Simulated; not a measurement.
## Polymorphs of Hf2SnS2

These are results of DFT PBE, scalar-relativistic, plane waves, PAW, not measurements. All cells share a 420 eV cutoff and Γ-centred k meshes spaced at most about 0.3 Å⁻¹ (about 0.25 or finer for metals, 2π included). No spin polarisation.

The zero of energy is the elements' standard structures at the same level; no fitted shifts are applied. The references include grey tin.

These are static total energies at zero pressure. The comparison covers the computed candidates alone. The k mesh leaves some 4 meV/atom of noise in the energy of each metallic cell. Spin–orbit coupling, which can matter for Hf, is left out. The reference form of S is held partly by dispersion forces, which this level lacks.

Invented guesses were relaxed alike, and ends that match in structure were merged. ΔE counts from the first row. Coordination counts S atoms around Hf and Sn (those within 1.25 times the shortest such distance or 1.15 times the sum of covalent radii; the shortest distance is added where it is long for a bond). The ends were matched against large subsets of the Crystallography Open Database and the Materials Project, so a missing match doesn't prove that a structure is unreported.

```
#                               reached from  type and space group  atoms  Å³/atom            coordination  ΔE (meV/atom)  gap on mesh (eV)  in databases
1                      CaCd2As2 type (P-3m1)       P-3m1 (No. 164)      5     21.9   Hf 4, Sn 6 from 3.7 Å              0              0.00      no match
2                      CsCo2S2 type (I4/mmm)      I4/mmm (No. 139)      5     21.2  Hf 4, Sn 10 from 3.4 Å              9              0.00      no match
3  PrAl2Ga2 type (C2/m), changed on relaxing      I4/mmm (No. 139)      5     21.5   Hf 4, Sn 8 from 3.7 Å            111              0.00      no match
4                     CeMg2Si2 type (P4/mmm)      P4/mmm (No. 123)      5     22.4   Hf 4, Sn 8 from 3.4 Å            356              0.00      no match
```

The lowest: Space group P-3m1 (No. 164), trigonal, a = 4.127 Å, c = 7.430 Å. Hf is surrounded by 3 S at 2.56 Å, 1 S at 2.76 Å and 3 Sn at 3.03 Å; Sn is surrounded by 6 Hf at 3.03 Å; S has 3 Hf at 2.56 Å, 1 Hf at 2.76 Å and 3 S at 2.99 Å. Its energy over the elements is −0.83 eV/atom. It lies below the elements, which doesn't yet make it stable against other compounds or structures. An observed structure of this formula, if there is one, may be missing.

```cif
data_structure
_symmetry_space_group_name_H-M 'P-3m1'
_symmetry_Int_Tables_number 164
_cell_length_a 4.1271
_cell_length_b 4.1271
_cell_length_c 7.4296
_cell_angle_alpha 90.000
_cell_angle_beta 90.000
_cell_angle_gamma 120.000
_cell_volume 109.60
loop_
_atom_site_label
_atom_site_type_symbol
_atom_site_symmetry_multiplicity
_atom_site_Wyckoff_symbol
_atom_site_fract_x
_atom_site_fract_y
_atom_site_fract_z
_atom_site_occupancy
Hf1 Hf 2 d 0.33333 0.66667 0.74907 1
Sn1 Sn 1 a 0.00000 0.00000 0.00000 1
S1 S 2 d 0.33333 0.66667 0.37789 1
```

The second: Space group I4/mmm (No. 139), tetragonal, a = 4.671 Å, c = 9.699 Å. Hf has 4 S at 2.53 Å, 4 Hf at 3.30 Å and 4 Sn at 3.37 Å; around Sn lie 8 Hf at 3.37 Å, 2 S at 3.39 Å and 8 S at 3.61 Å; S is surrounded by 4 Hf at 2.53 Å, 1 S at 2.93 Å, 1 Sn at 3.39 Å and 4 Sn at 3.61 Å. Counting S atoms around Hf and Sn, the first has Hf 4, Sn 6 from 3.7 Å and the second has Hf 4, Sn 10 from 3.4 Å. Cells relaxed within their symmetry can be saddle points.

```cif
data_structure
_symmetry_space_group_name_H-M 'P 1'
_symmetry_Int_Tables_number 1
_cell_length_a 5.8674
_cell_length_b 5.8674
_cell_length_c 5.8674
_cell_angle_alpha 133.083
_cell_angle_beta 133.083
_cell_angle_gamma 68.523
_cell_volume 105.82
loop_
_atom_site_label
_atom_site_type_symbol
_atom_site_fract_x
_atom_site_fract_y
_atom_site_fract_z
_atom_site_occupancy
Hf1 Hf 0.75000 0.25000 0.50000 1
Hf2 Hf 0.25000 0.75000 0.50000 1
Sn1 Sn 0.00000 0.00000 0.00000 1
S1 S 0.34905 0.34905 0.00000 1
S2 S 0.65095 0.65095 0.00000 1
```

Some candidate types were left out of the draw beforehand, so a known form may be missing.
